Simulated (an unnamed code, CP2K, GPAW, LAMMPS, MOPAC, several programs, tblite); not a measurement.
Many methods on one cell: Zn3CdS4 (ordering on zincblende)

An ordered 8-atom cell of Zn3CdS4 on the zincblende lattice (P-43m), relaxed with r2SCAN in the unnamed code, was computed with several methods. It is cubic, P-43m (No. 215); conventional cell a = 5.511 Å, 20.92 Å³ an atom. Around Zn lie 4 S at 2.35 Å; around S lie 3 Zn at 2.35 Å and 1 Cd at 2.51 Å; around Cd lie 4 S at 2.51 Å. The structure was generated, not taken from experiment, and needn't be the ground state; spin polarisation is off.

```yaml
crystal:
  lattice:
    - [5.51096, 0.00000, 0.00000]
    - [0.00000, 5.51096, 0.00000]
    - [0.00000, 0.00000, 5.51096]
  atoms:
    - { symbol: Zn, position: [0.50000, 0.00000, 0.00000] }
    - { symbol: S, position: [0.76256, 0.23744, 0.23744] }
    - { symbol: Zn, position: [0.00000, 0.50000, 0.00000] }
    - { symbol: S, position: [0.23744, 0.76256, 0.23744] }
    - { symbol: Zn, position: [0.00000, 0.00000, 0.50000] }
    - { symbol: S, position: [0.23744, 0.23744, 0.76256] }
    - { symbol: Cd, position: [0.50000, 0.50000, 0.50000] }
    - { symbol: S, position: [0.76256, 0.76256, 0.76256] }
```

Gaps and times are for a single point on this cell; volume and bulk modulus come from each method's own relaxation or energy curve at fixed shape, which is too stiff where a cell has free coordinates or axes. Times are rough, from shared hosts (Arm Neoverse V1), and each method has its own mesh and cell size. A dagger marks a closed or tiny gap in a crystal that DFT finds insulating: a failure of the method or a wrong SCF state. A double dagger marks a value from a curve with shape and coordinates held. PM6 (MOPAC), PM7 (MOPAC), GFN1-xTB (tblite), GFN2-xTB (tblite) treat a cluster of cells at its zone centre, which samples few k points: where these miss a band edge, the gap comes out too large for that reason alone. Gaps from k meshes are read at a limited set of points (mesh, symmetry points, PBE's band edges), so each method's own least gap may be somewhat smaller. Force fields have no electrons; where one was fitted to this phase, its volume and modulus reflect the fit. xTB and the PM methods were fitted mostly to molecules, and can miss a solid's gap by electronvolts. Minimal bases can be far off for gaps. GLLB-SC's gap includes the derivative discontinuity. d marks a direct gap, i an indirect one (no mark: not told apart), a dash a value that wasn't computed or didn't pass its checks.

| method | kind | gap (eV) | own volume (Å³/atom) | bulk modulus (GPa) | atoms computed | processor time |
| --- | --- | --- | --- | --- | --- | --- |
| CdTeZnSeHgS0.sw (LAMMPS) | force field | – | 21.08 | 92‡ | 8 | – |
| light PBE (260 eV, its own mesh) | light plane-wave | 1.83 d | – | – | 8 | 2.6 s |
| GFN1-xTB (tblite) | tight binding | 0.00† | – | – | 64 | – |
| GFN2-xTB (tblite) | tight binding | 0.92 | 22.09‡ | 45‡ | 64 | – |
| PM7 (MOPAC) | semi-empirical | 4.33 | – | – | 64 | – |
| PBE/SZV (CP2K) | small basis | 1.71 d | – | – | 8 | – |
| PBE | semilocal | 1.78 d | 21.53 | 65‡ | 8 | 21 s |
| PM6 (MOPAC) | semi-empirical | 2.78 | – | – | 64 | – |
| r2SCAN | semilocal | 2.30 d | 20.92 | 73‡ | 8 | 46 s |
| PBE/DZVP (CP2K) | small basis | 1.76 d | – | – | 8 | – |
| GLLB-SC (GPAW) | model potential | 3.17 | – | – | 8 | – |

Against r2SCAN (2.30 eV) and with closed or daggered gaps left aside, the nearest gap at the points sampled is that of light PBE (260 eV, its own mesh) (-0.47 eV) and the farthest that of PM7 (MOPAC) (+2.04 eV). r2SCAN is only a yardstick of convenience: semilocal gaps usually lie below measured ones, which GLLB-SC and hybrids aim to mend.

Volumes against r2SCAN's: CdTeZnSeHgS0.sw (LAMMPS) +0.7 %, PBE +2.9 %.

Spin-orbit coupling is left out.
